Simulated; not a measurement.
Method: DFT PBE, scalar-relativistic, plane waves, PAW. All cells share a 420 eV cutoff and Γ-centred k meshes spaced at most about 0.3 Å⁻¹ (about 0.25 or finer for metals, 2π included). Spin is collinear in cells that carry moments; the others ran without spin or lost their moments.

These are static total energies at zero pressure.

Question: Which of these relaxed structures of ZrSc₃F₂ is the lowest in energy?
1. (no moments) Space group P4mm (No. 99), tetragonal, a = 3.700 Å, c = 8.018 Å. Zr has 4 Sc at 2.89 Å, 5 Sc at 3.23–3.29 Å and 4 Zr at 3.70 Å; Sc on its first site is surrounded by 4 Zr at 2.89 Å, 5 Sc at 3.21–3.30 Å and 4 Sc at 3.70 Å; Sc on its second site is surrounded by 4 F at 2.27 Å, 1 Zr at 3.23 Å, 4 Sc at 3.30 Å and 8 Sc at 3.70–3.82 Å; F has 4 Sc at 2.27–2.36 Å and 4 F at 2.62 Å; 1 more site not described.
2. (parallel moments up to 0.2 μB) Space group P6/mmm (No. 191), hexagonal, a = 6.602 Å, c = 2.779 Å. Around Sc lie 4 F at 2.36 Å, 2 Sc at 2.78 Å, 4 Sc at 3.30 Å and 4 Zr at 3.58 Å; Zr is surrounded by 2 Zr at 2.78 Å and 12 Sc at 3.58 Å; F is surrounded by 6 Sc at 2.36 Å and 2 F at 2.78 Å.
3. (no moments) Space group P6/mmm (No. 191), hexagonal, a = 5.370 Å, c = 8.198 Å. Zr has 2 F at 2.16 Å and 6 Sc at 3.10 Å; around Sc on a site of symmetry -6m2 lie 3 Sc at 3.10 Å, 3 Zr at 3.10 Å and 6 F at 3.78 Å; Sc on a site of symmetry 6/mmm has 2 F at 1.94 Å and 2 Zr at 4.10 Å; F has 1 Sc at 1.94 Å, 1 Zr at 2.16 Å and 6 Sc at 3.78 Å.
4. (no moments) Space group P4mm (No. 99), tetragonal, a = 4.521 Å, c = 5.164 Å. Zr has 2 F at 2.54–2.62 Å, 8 Sc at 3.15–3.20 Å and 4 Sc at 3.73 Å; around Sc on a site of symmetry 2mm lie 4 F at 2.30–2.33 Å, 2 Zr at 3.15 Å, 6 Sc at 3.20–3.27 Å, 2 Sc at 3.59 Å and 2 Zr at 3.73 Å; Sc on a site of symmetry 4mm has 1 F at 2.23 Å, 1 F at 2.93 Å, 4 Zr at 3.20 Å, 4 Sc at 3.27 Å and 4 Sc at 3.59 Å; around F on its first site lie 4 Sc at 2.30 Å and 2 Zr at 2.54–2.62 Å; 1 more site not described.

Answer: 1. The next of these, cell 4, lies 130 meV/atom higher. Counting F atoms around Sc and Zr (those within 1.25 times the shortest such distance or 1.15 times the sum of covalent radii, 1.27 where that leaves under three; a plus sign parts nearer from farther groups; the shortest distance is added where it exceeds 1.18 times the sum of covalent radii; a slash parts the counts of unlike sites): cell 1 has Zr 4 from 3.9 Å, Sc 4/4 from 3.8 Å; cell 4 has Zr 2, Sc 1/4; cell 2 has Zr 6+12 from 3.8 Å, Sc 4; cell 3 has Zr 2, Sc 2/6 from 3.8 Å. All come from invented guesses.

In P4mm at 18.3 Å³/atom, P4mm at 17.6 Å³/atom, P6/mmm at 34.1 Å³/atom an odd number of electrons in the primitive cell allows no gap without spin; a larger cell or a magnetic state could open one. A magnetic state wasn't ruled out in cells without spin, among them P4mm at 18.3 Å³/atom, P4mm at 17.6 Å³/atom, P6/mmm at 34.1 Å³/atom. The magnetic state reached may not be the lowest. Cells relaxed within their symmetry can be saddle points. Some candidate types were left out of the draw beforehand, so a known form may be missing.
